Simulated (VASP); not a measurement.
# VASP 6.6.1 run: InAs

INCAR

```
SIGMA = 0.005
LCHARG = .FALSE.
ISMEAR = 0
LASPH = .TRUE.
EDIFF = 1E-7
ENCUT = 520
LREAL = .FALSE.
PREC = Accurate
IBRION = -1
NBANDS = 16
LWAVE = .FALSE.
NSW = 0
NELM = 120
ISIF = 2
GGA = PE
```

KPOINTS

```
KPOINTS created by Atomic Simulation Environment
0
Gamma
8 8 8
0 0 0
```

POSCAR

```
In As
 1.0000000000000000
    -0.0757538446000000    2.9788366632000001    2.9788366632000001
     2.9788366632000001   -0.0757538446000000    2.9788366632000001
     2.9788366632000001    2.9788366632000001   -0.0757538446000000
 In  As
   1   1
Cartesian
 -0.0138966410838636 -0.0138966410838636 -0.0138966410838636
  1.4843765115338641  1.4843765115338641  1.4843765115338639
```

The recommended PBE PAW datasets give the neutral cell 18 valence electrons.

Command

```
mpirun -np 1 vasp_std
```

Q: How does this run end, and what does it give?

A: It converged. Results: gap between bands v and c on the k mesh 0.23 eV; least direct gap on the k mesh 0.26 eV; pressure 4.5 GPa; largest force 0.03 eV/Å. Band v is the last that the valence electrons fill when counted band by band, and c is the next.

OSZICAR

```
N       E                     dE             d eps       ncg     rms          rms(c)
DAV:   1     0.114991872040E+03    0.11499E+03   -0.83744E+03  2080   0.123E+03
DAV:   2    -0.109450970807E+00   -0.11510E+03   -0.11010E+03  2288   0.300E+02
DAV:   3    -0.772589864175E+01   -0.76164E+01   -0.75824E+01  2632   0.759E+01
DAV:   4    -0.791913386320E+01   -0.19324E+00   -0.19318E+00  2592   0.134E+01
DAV:   5    -0.792884094891E+01   -0.97071E-02   -0.97069E-02  3064   0.258E+00    0.461E+00
DAV:   6    -0.767232533193E+01    0.25652E+00   -0.37966E-01  3296   0.104E+01    0.256E+00
DAV:   7    -0.764615363413E+01    0.26172E-01   -0.11921E-01  2888   0.309E+00    0.730E-01
DAV:   8    -0.764716968619E+01   -0.10161E-02   -0.13937E-02  2672   0.133E+00    0.205E-01
DAV:   9    -0.764775975457E+01   -0.59007E-03   -0.99035E-04  2608   0.267E-01    0.118E-01
DAV:  10    -0.764792509962E+01   -0.16535E-03   -0.20306E-04  2576   0.206E-01    0.631E-02
DAV:  11    -0.764797219861E+01   -0.47099E-04   -0.10767E-04  2448   0.120E-01    0.376E-02
DAV:  12    -0.764797228508E+01   -0.86471E-07   -0.63125E-06  2488   0.299E-02    0.576E-03
DAV:  13    -0.764797255670E+01   -0.27162E-06   -0.20218E-06  2456   0.738E-03    0.241E-03
DAV:  14    -0.764797252093E+01    0.35774E-07   -0.12597E-07  2608   0.325E-03
   1 F= -.76479725E+01 E0= -.76479725E+01  d E =-.185062-117
```

Standard output (part)

```
POSCAR found type information on POSCAR InAs
 POSCAR found :  2 types and       2 ions
 LDA part: xc-table for (Slater+PW92), standard interpolation
 POSCAR, INCAR and KPOINTS ok, starting setup
 WAVECAR not read
 entering main loop
```

On sound settings PBE gives a gap of 0.23 eV on its mesh and a pressure of 4.5 GPa for the intended cell.

Time and hardware: the VASP run behind this (2 atoms in its input) took 17 s of wall time on one MPI rank of Intel Xeon 6975P-C. The host was shared with other jobs.
